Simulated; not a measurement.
LaSe in the rocksalt structure

**The experiment.** The Crystallography Open Database holds a cell as deposited of cubic LaSe (space group Fm-3m), temperature not stated (1969): a = 6.044 Å, 27.60 Å³/atom.

Method: PBE, scalar-relativistic; no spin polarisation; PAW, 420 eV, 10×10×10 k-mesh, Gaussian smearing of 0.05 eV. The datasets are the program's generated set soft_2.

```cif
data_structure
_symmetry_space_group_name_H-M 'P 1'
_symmetry_Int_Tables_number 1
_cell_length_a 4.3178
_cell_length_b 4.3178
_cell_length_c 4.3178
_cell_angle_alpha 60.000
_cell_angle_beta 60.000
_cell_angle_gamma 60.000
_cell_volume 56.92
loop_
_atom_site_label
_atom_site_type_symbol
_atom_site_fract_x
_atom_site_fract_y
_atom_site_fract_z
_atom_site_occupancy
La1 La 0.50000 0.50000 0.50000 1
Se1 Se 0.00000 0.00000 0.00000 1
```

The start was a prototype's sites filled with these elements; the Crystallography Open Database holds the compound in this structure.

The geometry was relaxed with PBE and stays fixed; the gap of the first row includes a band path, the others are on their meshes. A negative pressure means that the level wants a smaller cell.

| level | k-mesh | gap (eV) | P (GPa) | f electrons (Löwdin) | rough cost (core-min) |
| --- | --- | --- | --- | --- | --- |
| PBE | 10×10×10 | metal | 0.0 | 0.25 | – |
| r²SCAN | 10×10×10, 500 eV | metal | 0.0 | 0.23 | 0.3 |
| PBE with spin–orbit coupling | 10×10×10 | metal | 0.0 | 0.25 | 1 |
| LDA | 10×10×10 | metal | -4.6 | 0.26 | 0.11 |

(1) What do the gap and the pressure become under PBEsol (10×10×10)?

Answer:

(1) Gap zero (metallic), pressure -3.0 GPa; cost about 6 core-seconds.

**Why the levels differ.**

To first order a pressure P at this geometry moves the equilibrium volume by ΔV/V ≈ P/B0, with B0 = 69 GPa from PBE's equation of state: PBEsol −3.00/68.7 = −4.4 %, about 27.2 Å³/atom; LDA −4.58/68.7 = −6.7 %, about 26.6 Å³/atom (from 28.46). These are estimates, not relaxations, and those over 6 % overshoot where the cell shrinks, since it stiffens.

The database's cell has 27.60 Å³/atom; among these estimates PBEsol comes closest.

The pressures rise from LDA over PBEsol to PBE. The gradient terms favour an uneven density and so weaken the binding; PBEsol's are smaller than PBE's, and LDA has none.

**Against experiment.** PBE gives 6.106 Å and 28.46 Å³/atom, +3.1 % in volume (+1.0 % in length) from the database's cell. PBE usually overestimates volumes by a few per cent.

The cell is a metal with an odd number of electrons, and spin polarisation wasn't tried.

Pressures are a third of the stress tensor's trace; costs are rough, on shared cores (Arm Neoverse N1).
